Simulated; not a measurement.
# Is this BeF2 structure a true minimum?

The cell was found from a structure generator's guess, not taken from experiment.

All numbers below come from DFT PBE, scalar-relativistic, plane waves, PAW. Cutoff 420 eV; k points 8×8×8 on the computed 6-atom cell (Γ-centred); Gaussian smearing, width 0.02 eV; no spin polarisation.

The cell below (6 atoms, space group I-42d (No. 122)) is relaxed within its symmetry.

```
Be F
1.0
    -2.40018    2.40018    3.56572
     2.40018   -2.40018    3.56572
     2.40018    2.40018   -3.56572
Be F
2 4
Direct
  0.00000 0.00000 0.00000
  0.75000 0.25000 0.50000
  0.77993 0.12500 0.15493
  0.37500 0.22007 0.34507
  0.97007 0.62500 0.84507
  0.87500 0.02993 0.65493
```

For the test a repeat of it with 12 atoms (edges 4.80, 4.92, 8.39 Å) was strained at random (σ = 1.5 % a component), the atoms were moved at random (σ = 0.05 Å), and all was relaxed again on a coarse 4×4×4 mesh (in the run’s order of axes) with 0.10 eV smearing, with no symmetry imposed.

Q: Is the structure stable against such a distortion?

A: It returns, within 1 meV/atom of the unmoved cell on that mesh and with the same symmetry when read at 0.1 Å (P1 at 0.01 Å, so small strains and shifts remain). No instability shows in this cell; modes of other wave vectors, which need another repeat, aren't tested.

Wall times, where recorded: PBE single point (12 atoms), 11 s; PBE cell relaxation (2 runs, 6 to 12 atoms), 62 s to 2.4 min each. They ran on one thread of Arm Neoverse V1. Launch command: `dft run input.yaml --threads 1 --pin off --max-ram 2560MiB --backend cpu --events-out ev --progress --plain --runs-dir out`. This isn't a like-for-like benchmark. The hosts were shared, so the times are rough. The program was a development build.
